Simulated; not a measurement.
Level of theory: DFT PBE, scalar-relativistic, plane waves, PAW. All cells share a 420 eV cutoff and Γ-centred k meshes spaced at most about 0.3 Å⁻¹ (about 0.25 or finer for metals, 2π included). No spin polarisation in the final relaxations.

These are static total energies at zero pressure.

Compare these two cells of Si3Sn, each relaxed at this level.

A.

```yaml
crystal:
  lattice:
    - [4.06034, 0.00000, 0.00000]
    - [0.00000, 4.06034, 0.00000]
    - [0.00000, 0.00000, 5.79705]
  atoms:
    - { symbol: Si, position: [0.50000, 0.00000, 0.22469] }
    - { symbol: Si, position: [0.00000, 0.50000, 0.77531] }
    - { symbol: Si, position: [0.50000, 0.50000, 0.00000] }
    - { symbol: Sn, position: [0.00000, 0.00000, 0.50000] }
```

B.

```yaml
crystal:
  lattice:
    - [3.28402, 0.00000, 0.00000]
    - [0.00000, 3.28402, 0.00000]
    - [0.00000, 0.00000, 6.77703]
  atoms:
    - { symbol: Si, position: [0.00000, 0.00000, 0.81383] }
    - { symbol: Si, position: [0.50000, 0.50000, 0.00000] }
    - { symbol: Si, position: [0.00000, 0.00000, 0.18617] }
    - { symbol: Sn, position: [0.50000, 0.50000, 0.50000] }
```

Question: Which is lower in energy, and by how much?

Answer: A is lower, by 0.30 eV/atom. A has Si and Sn ordered on diamond sites, space group P-4m2 (No. 115), 23.9 Å³/atom and a gap of 0.22 eV on its mesh; B has space group P4/mmm (No. 123), 18.3 Å³/atom and no gap. Counting Si atoms around Sn (those within 1.25 times the shortest such distance or 1.15 times the sum of covalent radii; the shortest distance is added where it exceeds 1.18 times the sum of covalent radii), A has Sn 4 and B has Sn 10 from 3.1 Å. The lower one is the more open, so pressure narrows the difference. Even the lower one lies +0.13 eV/atom against the reference forms of the elements (uncorrected), so neither is stable at this level. In A, around Si on a site of symmetry 2mm lie 2 Si at 2.41 Å and 2 Sn at 2.58 Å; Si on a site of symmetry -4m2 is surrounded by 4 Si at 2.41 Å; Sn is surrounded by 4 Si at 2.58 Å. In B, Si on a site of symmetry 4mm is surrounded by 5 Si at 2.52–2.64 Å, 4 Sn at 3.15 Å and 4 Si at 3.28 Å; Si on a site of symmetry 4/mmm is surrounded by 8 Si at 2.64 Å, 4 Si at 3.28 Å and 2 Sn at 3.39 Å; Sn is surrounded by 8 Si at 3.15 Å, 4 Sn at 3.28 Å and 2 Si at 3.39 Å. Both come from invented guesses.

Kohn–Sham gaps at this level usually fall short of measured ones. With atoms moved at random, P-4m2 came back. Other cells relaxed within their symmetry can be saddle points.

The preference for A reflects the strength of directional sp³ bonding in group 14. Four short bonds per atom hold all the valence electrons in bonding states and open a gap, whereas B spreads the same electrons over many longer contacts and becomes metallic. Its denser packing doesn't make up for the weaker individual bonds.

The positive energy of A against the elements fits the known poor miscibility of silicon and tin. The two are nearly equal in electronegativity, so Si–Sn bonds gain little ionic stabilisation to offset the size mismatch. The Si–Sn distance of 2.58 Å is close to the mean of the two elemental bond lengths, while the Si–Si bonds at 2.41 Å are longer than in pure silicon. This suggests that much of the cost is strain in the silicon framework, together with bent bond angles.

Compression favours B relative to A, in line with the metallic, more highly coordinated forms both elements adopt under pressure, but it doesn't follow that B would form, since other dense structures and separation into the compressed elements would compete.

Time and hardware: of two of the runs behind this (PBE cell relaxation; inputs of 4 atoms), the shorter took 2 min of wall time and the longer 2.7 min, on one thread of Intel Xeon at 2.5 GHz (Skylake/Cascade Lake). Launch command: `dft run input.yaml --threads 1 --pin off --max-ram 2560MiB --backend cpu --events-out ev --progress --plain --runs-dir out`. The hosts were shared, so the times are rough. The program was a development build.
